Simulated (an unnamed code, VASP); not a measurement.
**One calculation of Ta2C, two programs**

```
Ta C
1.0
     3.22015    0.00000    0.00000
    -1.61007    2.65593    0.00000
     0.00000    0.00000   30.00000
Ta C
2 1
Direct
  0.33756 0.67511 0.53970
  0.66244 0.32489 0.46030
  0.00000 0.00000 0.50000
```

Change from the starting cell: strain along x +0.050, atoms relaxed.

Alike in both runs: functional PBE; dispersion D3(BJ); k mesh 15 × 15 × 1; occupations gaussian, width 0.1 eV; no spin polarisation.

The unnamed code relaxed the structure, and its values are those at the end. VASP's run is a single point on that final structure, the one shown.

|  | VASP | unnamed code |
| --- | --- | --- |
| version | VASP 6.6.1 | unnamed code |
| potentials or method | VASP PAW PBE potentials, release 64 (Ta_pv, C) | scalar-relativistic, plane waves, PAW |
| plane-wave cutoff (eV) | 520 | 420 |
| valence electrons in the cell | 26 | 30 |

The unnamed code gave:

```
gap on the k mesh at the Fermi level (eV)  : none
rms of the force components (eV/Å)         : 0.000
work function, face that differs most (eV) : 4.77
```

Question: What did VASP give for the same quantities?

Answer: gap on the k mesh at the Fermi level (eV): none; rms of the force components (eV/Å): 0.017; work function, face that differs most (eV): 4.76.

A gap of «none» marks a metal or a gap that the smearing closes. With one functional, cell and mesh, what is left measures potentials, basis and numerics. The two sets of potentials don't hold the same shells in valence. The unnamed code warned: «stress_scf_threshold_loose».

The runs have no spin-orbit coupling, so splittings on Ta are missing.
